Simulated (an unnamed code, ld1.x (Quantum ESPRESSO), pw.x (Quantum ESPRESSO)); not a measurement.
From atom to crystal: ultrasoft potential for platinum (Pt)

* Element: Pt (Z = 78)
* Generator: ld1.x (Quantum ESPRESSO) 7.5
* Type: ultrasoft
* Functional: PBE
* Relativity: scalar-relativistic
* Frozen core: [Xe] 4f14
* Valence charge: 10
* Reference configuration: 5d9 6s1 6p0
* Partial waves: 6s (bound): rcut 2.15, rcutus 2.50 bohr; 6s channel at 2.3 Ry: rcut 2.15, rcutus 2.50 bohr; 6p (bound, empty): rcut 3.90, rcutus 4.30 bohr; 6p channel at 0.95 Ry: rcut 3.90, rcutus 4.30 bohr; 5d (bound): rcut 1.40, rcutus 1.45 bohr; 5d channel at 2.9 Ry: rcut 1.40, rcutus 1.45 bohr
* Local potential: all-electron potential smoothed inside 2.05 bohr (lloc = -1)
* Core correction: Bessel-smoothed model core inside 1.20 bohr
* Augmentation charge: PSQ, inside the norm-conserving radii

Atomic tests: cutoffs needed: 50 Ry and 90 Ry (the cutoffs (Ry, on a coarse ladder) from which the occupation-weighted sum of valence levels, in a spherical-Bessel basis at the reference potential, stays within 10 and 1 mRy of its value at 400 Ry); ghost test: no extra level below or beside the all-electron valence levels (s, p, d, f tested) (spherical-Bessel basis up to 400 Ry, 20 bohr box); largest excitation error: -266 meV (all-electron minus pseudo) for 5d7 6s0 6p0, out of 7 test configurations.

Crystal test: sc Pt in pw.x 7.5, no spin, 12³ k-points, Fermi–Dirac smearing 0.01 Ry, cutoffs 110/880 Ry. The lattice is a test structure that the element need not adopt, and mesh and smearing are coarse.

pw.x input:

```
&control
  calculation='scf', prefix='x', pseudo_dir='./', outdir='./tmp', tstress=.true., disk_io='none'
/
&system
  ibrav=0, nat=1, ntyp=1, ecutwfc=110, ecutrho=880, nbnd=12,
  occupations='smearing', smearing='fd', degauss=0.01
/
&electrons
  conv_thr=1e-09, mixing_beta=0.4, electron_maxstep=70
/
ATOMIC_SPECIES
Pt 1.0 Pt.UPF
CELL_PARAMETERS angstrom
  2.63007484 0.00000000 0.00000000
  0.00000000 2.63007484 0.00000000
  0.00000000 0.00000000 2.63007484
ATOMIC_POSITIONS crystal
Pt 0.0000 0.0000 0.0000
K_POINTS automatic
12 12 12 0 0 0
```

```bash
pw.x < Pt.scf.in > Pt.scf.out
```

Question: How does the run end?

Answer: It converges; the pressure is 5.69 GPa against -0.80 GPa from all-electron LAPW. The largest radius (4.30 bohr) exceeds half the bond length (2.49 bohr), so the spheres overlap, which is one possible source of error among others. This is a poor potential for the solid. The log shows:

```
     charge density cutoff     =     880.0000  Ry
     scf convergence threshold =      1.0E-09
     Exchange-correlation= PBE
     number of k points=    84  Fermi-Dirac smearing, width (Ry)=  0.0100
     iteration #  1     ecut=   110.00 Ry     beta= 0.40
     total energy              =     -90.71412998 Ry
     estimated scf accuracy    <       0.06277613 Ry
     iteration #  2     ecut=   110.00 Ry     beta= 0.40
     total energy              =     -90.72554004 Ry
     estimated scf accuracy    <       0.00092510 Ry
     iteration #  3     ecut=   110.00 Ry     beta= 0.40
     total energy              =     -90.72571404 Ry
     estimated scf accuracy    <       0.00031862 Ry
     iteration #  4     ecut=   110.00 Ry     beta= 0.40
     total energy              =     -90.72572456 Ry
     estimated scf accuracy    <       0.00000673 Ry
     iteration #  5     ecut=   110.00 Ry     beta= 0.40
     total energy              =     -90.72572599 Ry
     estimated scf accuracy    <       0.00000050 Ry
     iteration #  6     ecut=   110.00 Ry     beta= 0.40
     total energy              =     -90.72572610 Ry
     estimated scf accuracy    <       0.00000003 Ry
     iteration #  7     ecut=   110.00 Ry     beta= 0.40
     total energy              =     -90.72572611 Ry
     estimated scf accuracy    <          2.1E-09 Ry
     iteration #  8     ecut=   110.00 Ry     beta= 0.40
     the Fermi energy is    13.4790 ev
!    total energy              =     -90.72572611 Ry
     estimated scf accuracy    <          1.3E-10 Ry
     smearing contrib. (-TS)   =      -0.00590262 Ry
     The total energy is F=E-TS. E is the sum of the following terms:
     one-electron contribution =      10.18471931 Ry
     hartree contribution      =       6.45009298 Ry
     xc contribution           =     -50.26754671 Ry
     ewald contribution        =     -57.08708908 Ry
     convergence has been achieved in   8 iterations
          total   stress  (Ry/bohr**3)                   (kbar)     P=       56.86
     Message from routine punch:
     Nothing written, as per user request (disk_io='none')
```

One of the runs behind this took 2.8 s on one thread of Intel Xeon 6975P-C. The machine was shared with other jobs, which can slow a run.
